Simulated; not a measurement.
Crystal: Tl, fcc type, 1 atom in the cell.

Method: development build, r²SCAN, all-electron LAPW, point nucleus.

k-mesh 12×12×12 Γ-centred; Fermi–Dirac smearing of 0.1 eV; no spin polarisation; no spin–orbit coupling.

| V (Å³/atom) | a (Å) | E − E(min) (meV/atom) | P (GPa) |
| --- | --- | --- | --- |
| 28.702 | 4.8602 | 5.23 | 1.50 |
| 29.638 | 4.9125 | 0.00 | 0.33 |
| 30.574 | 4.9637 | 1.03 | -0.64 |
| 31.510 | 5.0138 | 7.11 | -1.43 |
| 32.446 | 5.0630 | 17.38 | -2.07 |

Question: Fit a third-order Birch–Murnaghan equation of state to the energies.

Answer: V₀ = 29.933 Å³/atom (a₀ = 4.929 Å), B₀ = 31.9 GPa, B₀′ = 5.40.

This cubic structure is a model: it isn't the usual form of the substance at ambient conditions, and such phases are metastable or hypothetical. Spin–orbit coupling is left out, which matters for 6p elements such as Tl, Pb and Bi.
